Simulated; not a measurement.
**C, beta-Sn type: geometry optimisation**

Theory: DFT, r2SCAN, plane waves (500 eV) with PAW, scalar-relativistic. (PAW data from PBE, frozen cores regenerated.)

k-point mesh 17×17×12, Fermi-Dirac smearing 0.1 eV, no spin polarisation. Cell and atoms relax.

Starting structure:

```
C
1.0
    -1.85292    1.85292    1.01169
     1.85292   -1.85292    1.01169
     1.85292    1.85292   -1.01169
C
2
Cartesian
  0.0000 0.0000 0.0000
  0.0000 1.8529 0.5058
```

**Question.** What cell does the relaxation end in?

**Answer.** Fd-3m with a = 3.560 Å; 5.64 Å³ per atom against 6.95 at the start (-18.8 %).

The cell has left the beta-Sn structure type; it ends in Fd-3m.

**Question.** How much energy does the relaxation gain?

**Answer.** 3293.3 meV per atom.

The k-point mesh keeps fewer symmetry operations than the starting structure has, so the cell can leave it.

Cost: the r2SCAN relaxation behind this (2 atoms in its input) needed 6.4 min of wall time on one thread of Intel Xeon Platinum 8259CL (Skylake/Cascade Lake). The host was shared with other jobs. The program was a development build.
